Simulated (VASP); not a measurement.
# C₂H₂O: convergence, molecular dynamics at constant energy

C₂H₂O, molecule in box, 5 atoms in the cell. PBE, molecular dynamics; PAW potentials C, O, H (PBE set). VASP 6.6.1.

Wanted: spread of the conserved energy within 0.5 meV/atom.

Ensemble: NVE; Starting temperature (K): 600; Hydrogen mass (amu): natural.

POSCAR:
```
H2C2O
1.0
   12.0000000000      0.0000000000      0.0000000000
    0.0000000000     12.0000000000      0.0000000000
    0.0000000000      0.0000000000     11.0000000000
C O H
2 1 2
Direct
    0.4657291700      0.5127333300      0.4696818200
    0.5404875000      0.4536666700      0.5272454500
    0.6066291700      0.4014000000      0.5781727300
    0.3955375000      0.4713750000      0.4280090900
    0.4751708300      0.6021000000      0.4645818200
```

## Time step (fs)

| Time step (fs) | Spread of the conserved energy (meV/atom) |
|---|---|
| 3 | 2269.20 |
| 2 | 11.55 |
| 1.5 | 4.53 |
| 1 | 1.78 |
| 0.75 | 1.03 |
| 0.5 | 0.44 |
| 0.25 (reference) | 0.11 |

Chosen: 0.5, the loosest value from which every tighter one stays within the tolerance.

## All choices together

| Input | Spread of the conserved energy (meV/atom) | Time (s) |
|---|---|---|
| chosen settings | 0.44 | 114 |
| reference settings throughout | 0.11 | 176 |

The tolerance is met.

## The input

INCAR:
```
SYSTEM = H2C2O
ALGO = Normal
ANDERSEN_PROB = 0.0
EDIFF = 1E-6
ENCUT = 400
GGA = PE
IBRION = 0
ISIF = 0
ISMEAR = 0
ISYM = 0
LASPH = .TRUE.
LCHARG = .FALSE.
LREAL = Auto
LWAVE = .FALSE.
MDALGO = 1
NCORE = 4
NELM = 60
NELMIN = 4
NSW = 80
POTIM = 0.5
PREC = Normal
RANDOM_SEED = 937238 0 0
SIGMA = 0.05
TEBEG = 600
```

KPOINTS:
```
k-points
0
Gamma
  1 1 1
```

Commands:
```
cat potpaw_PBE.64/C/POTCAR potpaw_PBE.64/O/POTCAR potpaw_PBE.64/H/POTCAR > POTCAR
mpirun -np 4 vasp_gam > vasp.out
```

Limits: 40 fs of 5 atoms are too short for converged averages; so short a run can't show a slow drift of the energy.

The chosen input took VASP 6.6.1 114 s on 4 cores (AMD EPYC 9R45 (Zen 5)), a shared host.

## An input that fails: time step far too long

It runs to its end, but against the unchanged starting input it is off by 5.79e5 meV/atom in the spread of the conserved energy.

Changes against the starting input:
```
- NSW = 80
- POTIM = 0.5
+ NSW = 20
+ POTIM = 5
```
